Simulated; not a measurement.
Two states of CrAgPtSe₂

```xyz
5
Lattice="1.8527 3.3011 -0.0345 -1.9405 3.3518 -0.0040 -0.0293 -2.2605 7.2157" Properties=species:S:1:pos:R:3 pbc="T T T"
Ag    0.2078    0.1194    3.2078
Cr   -1.8354    1.1325    7.1345
Se   -0.0749   -0.0227    5.6847
Se   -0.1048    4.3757    1.3764
Pt   -0.0249    4.4625    4.6304
```

Method: PBE; PAW, plane waves to 420 eV, 6×6×3 (shifted by 0, 0.5, 0.5 steps) mesh, fermi-dirac occupations (width 0.0569 eV), atoms fixed.

State A: Cr2 up (collinear spin). State B: no moments (no spin polarisation).

Task: Compare the two self-consistent states.

Result: State A is lower by 212.9 meV an atom at zero smearing; in free energy at this smearing B lies +207.4 meV an atom from A.

```csv
state,free energy (meV/atom),largest moment in a small sphere (μB),net moment (μB/cell),gap on mesh (eV),pressure (GPa),largest force (eV/Å)
A,0.0,2.97,3.20,metal,16.9,3.91
B,207.4,0.00,0.00,metal,11.7,3.98
```

Origin: a cell with a point defect, so it need not be a known compound. Caveats: the k mesh is coarse if the cell is a metal; atoms or cell far from equilibrium; odd electron count without spin polarisation, so a magnetic state may lie lower.

Time and hardware: of two timed runs behind this (inputs of 5 atoms), the shorter took 29 s of wall time and the longer 68 s, on one thread (processor not recorded). The program was a development build.
